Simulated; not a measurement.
Theory: DFT PBE, scalar-relativistic, plane waves, PAW. All cells share a 420 eV cutoff and Γ-centred k meshes spaced at most about 0.3 Å⁻¹ (about 0.25 or finer for metals, 2π included). No spin polarisation.

All energies are static (0 K, no zero-point motion).

Question: Which of these relaxed structures of Sc₂GaN₂ is the lowest in energy?
A.

```
Sc Ga N
1.0
    -1.56759    1.56759    6.85778
     1.56759   -1.56759    6.85778
     1.56759    1.56759   -6.85778
Sc Ga N
2 1 2
Direct
  0.33198 0.33198 0.00000
  0.66802 0.66802 0.00000
  0.00000 0.00000 0.00000
  0.82715 0.82715 0.00000
  0.17285 0.17285 0.00000
```

B.

```
Sc Ga N
1.0
     3.62298    0.00000    0.00000
    -0.02249    6.44530    0.00000
    -1.77366   -1.31245    6.91865
Sc Ga N
4 2 4
Direct
  0.32730 0.93260 0.65844
  0.83202 0.46338 0.66783
  0.67270 0.06740 0.34156
  0.16798 0.53661 0.33217
  0.02083 0.80662 0.03642
  0.97917 0.19338 0.96358
  0.16957 0.88247 0.33673
  0.68190 0.38501 0.36247
  0.83043 0.11753 0.66327
  0.31811 0.61499 0.63753
```

C.

```
Sc Ga N
1.0
     3.59861    0.00000    0.00000
    -1.79930    3.11648    0.00000
     0.00000    0.00000    7.65664
Sc Ga N
2 1 2
Direct
  0.66667 0.33333 0.64808
  0.33333 0.66667 0.35192
  0.00000 0.00000 0.00000
  0.66667 0.33333 0.36239
  0.33333 0.66667 0.63761
```

Answer: A. The next of these, B, lies 112 meV/atom higher. Forms: A I4/mmm; B P-1; C P-3m1. Counting N atoms around Ga and Sc (those within 1.25 times the shortest such distance or 1.15 times the sum of covalent radii, 1.27 where that leaves under three; the shortest distance is added where it exceeds 1.18 times the sum of covalent radii): A has Sc 5, Ga 2 from 2.4 Å; B has Sc 4, Ga 1; C has Sc 4, Ga 6 from 3.5 Å. Origin: A and C, invented; B, invented, then shaken at random and relaxed again. Shaken at random and relaxed again, C falls into B, 128 meV/atom lower, so it is a saddle point or a shallow minimum.

A magnetic state wasn't ruled out in cells without spin, among them I4/mmm, P-3m1. Cells without such a test can be saddle points. Some types were kept out of the candidates beforehand, so the set may lack a known form.
